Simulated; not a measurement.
CaClBr as a Janus 1T monolayer was relaxed with 5 functionals in a PAW code, cell and atoms free, the symmetry of the start kept (meshes: PBE 6×6×1, r2SCAN 6×6×1, PBEsol 6×6×1, LDA 6×6×1, HSE06 6×6×1). (Calculated; spin-unpolarised; the phase may be known or hypothetical.)

The PBEsol result:
```
CELL_PARAMETERS angstrom
4.12605 0.00000 0.00000
-2.06302 3.57326 0.00000
0.00000 0.00000 30.42978
ATOMIC_POSITIONS crystal
Ca 0.00000 0.00000 0.29847
Cl 0.33333 0.66667 0.34278
Br 0.66667 0.33333 0.24604
```
The sheet repeats along a and b alone.

The sheet's in-plane cell has a = 4.126 Å, b = 4.126 Å (γ = 120.0°), and its outermost atoms lie 2.94 Å apart along the normal. Ca is surrounded by 3 Cl at 2.74 Å and 3 Br at 2.87 Å; Cl is surrounded by 3 Ca at 2.74 Å; Br is surrounded by 3 Ca at 2.87 Å.

**Question.** What lattice does LDA give?

**Answer.** a = 4.046 Å; the area differs by -3.9 % from PBEsol's. Ca is surrounded by 3 Cl at 2.69 Å and 3 Br at 2.83 Å; Cl is surrounded by 3 Ca at 2.69 Å; Br is surrounded by 3 Ca at 2.83 Å.

**Question.** What lattice does PBE give?

**Answer.** a = 4.205 Å; the area differs by +3.9 % from PBEsol's. Ca is surrounded by 3 Cl at 2.78 Å and 3 Br at 2.91 Å; Cl is surrounded by 3 Ca at 2.78 Å; Br is surrounded by 3 Ca at 2.91 Å.

**Question.** Held at the r2SCAN cell, what mean stress do LDA and PBE find, and does its sign point to their own minimum?

**Answer.** Yes. LDA -1.61 N/m, and its relaxed area is -6.0 % from r2SCAN's; PBE +0.39 N/m, and its relaxed area is +1.5 % from r2SCAN's. Compression counts positive, so a positive stress asks for a larger cell.

Wall time of the runs with 3 atoms in the input: PBE band structure, 8.4 s; LDA single point, 8.7 s; PBE relaxation, 11 s; PBEsol relaxation, 11 s; LDA relaxation, 12 s; r2SCAN relaxation, 32 s; HSE06 relaxation, 7.9 min. They ran on 4 threads of AMD EPYC 7R43 (Zen 3). Launch command: `dft run input.yaml --threads 4 --pin off --max-ram 5529MiB --backend cpu --events-out ev --progress --plain --runs-dir out`. Each time covers all that its run computed. The hosts were shared with other jobs. The program was a development build.
